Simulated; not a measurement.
Computed with DFT PBE, scalar-relativistic, plane waves, PAW. Several structures of Si₂As from a search were relaxed, and the powder pattern of one of them was computed from 10° to 70° in 2θ (λ = 1.5406 Å).

Cu Kα1 powder pattern (kinematic, no thermal factors).
```json
{"2θ (°)": "15.00", "relative intensity": "38"}
{"2θ (°)": "22.58", "relative intensity": "60"}
{"2θ (°)": "27.43", "relative intensity": "60"}
{"2θ (°)": "28.47", "relative intensity": "19"}
{"2θ (°)": "31.41", "relative intensity": "100"}
{"2θ (°)": "35.81", "relative intensity": "27"}
{"2θ (°)": "38.08", "relative intensity": "1"}
{"2θ (°)": "41.30", "relative intensity": "23"}
{"2θ (°)": "46.09", "relative intensity": "3"}
{"2θ (°)": "47.57", "relative intensity": "52"}
{"2θ (°)": "48.50", "relative intensity": "47"}
{"2θ (°)": "51.05", "relative intensity": "9"}
{"2θ (°)": "54.12", "relative intensity": "32"}
{"2θ (°)": "54.48", "relative intensity": "12"}
{"2θ (°)": "56.62", "relative intensity": "7"}
{"2θ (°)": "57.20", "relative intensity": "3"}
{"2θ (°)": "58.92", "relative intensity": "16"}
{"2θ (°)": "61.73", "relative intensity": "5"}
{"2θ (°)": "61.94", "relative intensity": "10"}
{"2θ (°)": "63.27", "relative intensity": "1"}
{"2θ (°)": "65.55", "relative intensity": "6"}
{"2θ (°)": "69.14", "relative intensity": "6"}
{"2θ (°)": "69.96", "relative intensity": "6"}
```

Question: Which structure gives it?
A.

```cif
data_structure
_symmetry_space_group_name_H-M 'R-3m:H'
_symmetry_Int_Tables_number 166
_cell_length_a 3.7642
_cell_length_b 3.7642
_cell_length_c 35.7593
_cell_angle_alpha 90.000
_cell_angle_beta 90.000
_cell_angle_gamma 120.000
_cell_volume 438.81
loop_
_atom_site_label
_atom_site_type_symbol
_atom_site_symmetry_multiplicity
_atom_site_Wyckoff_symbol
_atom_site_fract_x
_atom_site_fract_y
_atom_site_fract_z
_atom_site_occupancy
Si1 Si 6 c 0.66667 0.33333 0.67825 1
Si2 Si 6 c 0.66667 0.33333 0.74401 1
As1 As 6 c 0.00000 0.00000 0.89257 1
```

B.

```cif
data_structure
_symmetry_space_group_name_H-M 'Pmna'
_symmetry_Int_Tables_number 53
_cell_length_a 3.8081
_cell_length_b 14.3017
_cell_length_c 5.3721
_cell_angle_alpha 90.000
_cell_angle_beta 90.000
_cell_angle_gamma 90.000
_cell_volume 292.57
loop_
_atom_site_label
_atom_site_type_symbol
_atom_site_symmetry_multiplicity
_atom_site_Wyckoff_symbol
_atom_site_fract_x
_atom_site_fract_y
_atom_site_fract_z
_atom_site_occupancy
Si1 Si 4 h 0.50000 0.20565 0.62034 1
Si2 Si 4 h 0.00000 0.93174 0.87707 1
As1 As 4 h 0.50000 0.35385 0.40490 1
```

C.

```cif
data_structure
_symmetry_space_group_name_H-M 'P-3m1'
_symmetry_Int_Tables_number 164
_cell_length_a 3.7512
_cell_length_b 3.7512
_cell_length_c 11.8059
_cell_angle_alpha 90.000
_cell_angle_beta 90.000
_cell_angle_gamma 120.000
_cell_volume 143.87
loop_
_atom_site_label
_atom_site_type_symbol
_atom_site_symmetry_multiplicity
_atom_site_Wyckoff_symbol
_atom_site_fract_x
_atom_site_fract_y
_atom_site_fract_z
_atom_site_occupancy
Si1 Si 2 d 0.66667 0.33333 0.03546 1
Si2 Si 2 d 0.33333 0.66667 0.76403 1
As1 As 2 d 0.33333 0.66667 0.32795 1
```

Answer: C. Its strongest line, at 2θ = 31.41°, has d = λ/(2 sin θ) = 2.846 Å and is the (1 0 2) reflection of the conventional P-3m1 cell with a = 3.751 Å, c = 11.806 Å. The others have their strongest lines at 28.7° (Pmna); 29.1° (R-3m). In energy it is level with the lowest of those shown within the noise.

These are computed cells and needn't be stable.

Cost: 3 of the runs behind this (PBE cell relaxation; inputs of 6 to 12 atoms) needed 96 s to 14 min of wall time each, on one thread of Intel Xeon Platinum 8375C (Ice Lake). Launch command: `dft run input.yaml --threads 1 --pin off --max-ram 2560MiB --backend cpu --events-out ev --progress --plain --runs-dir out`. The hosts were shared, so the times are rough. The program was a development build.
